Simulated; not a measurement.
**Si2N2O at a changed volume — 14N nuclear quadrupole resonance**

Cell: a measured structure from the Crystallography Open Database (COD), relaxed with PBE at fixed cell and then changed (volume scaled by 0.98, ions relaxed).

Space group Cmc2_1 (No. 36); a = 8.8095, b = 5.4561, c = 4.8165 Å.

| site | Wyckoff | site symmetry | x | y | z |
| --- | --- | --- | --- | --- | --- |
| Si | 8b | 1 | 0.1748 | 0.8449 | 0.7236 |
| N | 8b | 1 | 0.2102 | 0.8735 | 0.3740 |
| O | 4a | m.. | 0.5000 | 0.2650 | 0.7890 |

One atom of each set is listed; the run and its k-mesh use a cell of 10 atoms with edges of 5.18, 5.18, 4.82 Å.

The numbers come from a DFT calculation (PBE, plane waves and PAW, scalar-relativistic, 420 eV cutoff, Γ-centred 7×7×6 k-points, Fermi–Dirac smearing 0.02 eV).

14N: I = 1, Q = 20.44 mb (year-2017 value). Static lattice, zero field.

(1) The simulated lines lie at 0.0360, 1.71, 1.75 MHz. What are |C_Q|, η and |V_zz| at N?

## Answers

(1) For I = 1 the lines are ν± = (3/4)|C_Q|(1 ± η/3) and ν₀ = |C_Q|η/2. Here |C_Q| = 2.31 MHz, η = 0.03 and |V_zz| = 4.66 × 10²¹ V/m². The calculation gives V_zz negative; the lines don't show the sign. The site has 3 Si at 1.72–1.73 Å.

At N V_zz stands upright on the plane through its three neighbours (within 1°).

At this changed cell the PBE pressure is 6 GPa.

The run behind this (10 atoms in its input) needed 25 s of wall time on 4 threads of Intel Xeon Platinum 8488C (Sapphire Rapids), with a peak memory of 0.62 GiB. The command was `dft run input.yaml --threads 4 --pin off --max-ram 8192MiB --backend cpu --events-out ev --progress --plain --runs-dir out`. The host was shared, and the program was a development build.
